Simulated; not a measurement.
The calculation used DFT PBE, scalar-relativistic, plane waves, PAW. Settings: cutoff 420 eV, Γ-centred meshes spaced at most about 0.3 Å⁻¹, and about 0.25 Å⁻¹ or finer for metals (2π included), Gaussian smearing. No spin polarisation.

Each guess is relaxed in cell and atoms at zero pressure, on a coarse mesh first where it starts far from rest and then on a converged one. The steps can't lower the symmetry of the start, but it can rise. Energies are static (0 K, no zero-point motion).

Two unrelaxed guesses for AlInSbN₂:

A.

```cif
data_structure
_symmetry_space_group_name_H-M 'Pmm2'
_symmetry_Int_Tables_number 25
_cell_length_a 3.0801
_cell_length_b 4.6287
_cell_length_c 7.2043
_cell_angle_alpha 90.000
_cell_angle_beta 90.000
_cell_angle_gamma 90.000
_cell_volume 102.71
loop_
_atom_site_label
_atom_site_type_symbol
_atom_site_symmetry_multiplicity
_atom_site_Wyckoff_symbol
_atom_site_fract_x
_atom_site_fract_y
_atom_site_fract_z
_atom_site_occupancy
Al1 Al 1 b 0.00000 0.50000 0.46391 1
In1 In 1 a 0.00000 0.00000 0.44927 1
Sb1 Sb 1 b 0.00000 0.50000 0.72225 1
N1 N 1 a 0.00000 0.00000 0.15424 1
N2 N 1 a 0.00000 0.00000 0.91617 1
```

B.

```cif
data_structure
_symmetry_space_group_name_H-M 'P4/mmm'
_symmetry_Int_Tables_number 123
_cell_length_a 4.7585
_cell_length_b 4.7585
_cell_length_c 4.4340
_cell_angle_alpha 90.000
_cell_angle_beta 90.000
_cell_angle_gamma 90.000
_cell_volume 100.40
loop_
_atom_site_label
_atom_site_type_symbol
_atom_site_symmetry_multiplicity
_atom_site_Wyckoff_symbol
_atom_site_fract_x
_atom_site_fract_y
_atom_site_fract_z
_atom_site_occupancy
Al1 Al 1 a 0.00000 0.00000 0.00000 1
In1 In 1 b 0.00000 0.00000 0.50000 1
Sb1 Sb 1 d 0.50000 0.50000 0.50000 1
N1 N 2 h 0.50000 0.50000 0.16063 1
```

Task: Which guess leads to the lower structure, and by how much?

Result: A ends lower, by 0.44 eV/atom. A: Pmm2 at 20.5 Å³/atom → Pmm2 at 34.8 Å³/atom; B: P4/mmm at 20.1 Å³/atom → P4/mmm at 26.0 Å³/atom. The shortest distance is 1.10 Å (N–N) in the end of A and 1.15 Å (N–N) in the end of B. The end of A holds Sb–Sb chains (shortest 2.93 Å) and N–N pairs as short as in free N₂ molecules (shortest 1.10 Å); the end of B holds N–N pairs (shortest 1.15 Å). End of A. Conventional cell: a = 2.926 Å, b = 5.358 Å, c = 11.091 Å. Al is surrounded by 1 Sb at 2.88 Å, 2 Al at 2.93 Å and 2 In at 2.94 Å; In is surrounded by 2 In at 2.93 Å, 2 Al at 2.94 Å and 2 Sb at 3.15 Å; Sb has 1 Al at 2.88 Å, 2 Sb at 2.93 Å and 2 In at 3.15 Å; N on its first site is surrounded by 1 N at 1.10 Å; 1 more site not described. End of B. Conventional cell: a = 4.742 Å, c = 5.773 Å. Al is surrounded by 2 In at 2.89 Å and 8 N at 3.40 Å; In is surrounded by 2 Al at 2.89 Å and 4 Sb at 3.35 Å; Sb is surrounded by 2 N at 2.31 Å and 4 In at 3.35 Å; N is surrounded by 1 N at 1.15 Å, 1 Sb at 2.31 Å and 4 Al at 3.40 Å.

Ends held by symmetry can be saddle points. Neither end is the lowest form computed: that has space group P3m1 (No. 156) and lies 0.44 eV/atom below the better end. Even the lowest of the cells shown lies +0.28 eV/atom against the elements. Weakly bound directions are ill-defined at this level, which has no dispersion term (Pmm2), and this can change margins and order among such cells. Spin–orbit coupling, which can matter for Sb, is left out. In Pmm2, P4/mmm an odd number of electrons in the primitive cell allows no gap without spin; a larger cell or a magnetic state could open one. Some types were kept out of the candidates beforehand, so the set may lack a known form.
